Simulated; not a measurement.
PbTe (honeycomb monolayer) was relaxed with 4 functionals in a PAW code, cell and atoms free, the symmetry of the start kept (meshes: PBE 6×6×1, r2SCAN 6×6×1, PBEsol 6×6×1, LDA 6×6×1). Computed, not measured; no magnetism was allowed, and whether the structure is a known phase isn't checked.

The PBE result:
```
Pb Te
1.0
     4.34309    0.00000    0.00000
    -2.17155    3.76123    0.00000
     0.00000    0.00000   24.60000
Pb Te
1 1
Direct
  0.33333 0.66667 0.29921
  0.66667 0.33333 0.36746
```
The sheet repeats along a and b alone.

The sheet's in-plane cell has a = 4.343 Å, b = 4.343 Å (γ = 120.0°), and its outermost atoms lie 1.68 Å apart along the normal. Pb is surrounded by 3 Te at 3.02 Å; Te is surrounded by 3 Pb at 3.02 Å.

(1) Order the functionals by the relaxed area, smallest first.
A. r2SCAN
B. PBE
C. LDA
D. PBEsol

(2) How does the cell change with r2SCAN?

(3) What lattice does LDA give?

(4) Held at the r2SCAN cell, what mean stress do LDA and PBE find, and does its sign point to their own minimum?

## Answers

(1) C (7.51 Å²/atom), D (7.72 Å²/atom), A (7.96 Å²/atom), B (8.17 Å²/atom).

(2) a = 4.288 Å; the area differs by -2.5 % from PBE's. Pb is surrounded by 3 Te at 2.99 Å; Te is surrounded by 3 Pb at 2.99 Å.

(3) a = 4.163 Å; the area differs by -8.1 % from PBE's. Pb has 3 Te at 2.94 Å; Te has 3 Pb at 2.94 Å.

(4) Yes. LDA -1.02 N/m, and its relaxed area is -5.7 % from r2SCAN's; PBE +0.42 N/m, and its relaxed area is +2.6 % from r2SCAN's. Compression counts positive, so a positive stress asks for a larger cell.

Time and hardware: 6 timed runs behind this (inputs of 2 atoms) needed 8 to 47 s of wall time each (median 38 s), on 2 threads of AMD EPYC 7R13 (Zen 3), plus one NVIDIA H100 GPU for 4 of the runs. Among them: LDA single point, 8 s on 2 threads; PBE relaxation, 47 s on one NVIDIA H100 GPU, with 2 threads. Each time covers all that its run computed. The hosts were shared, and the program was a development build.
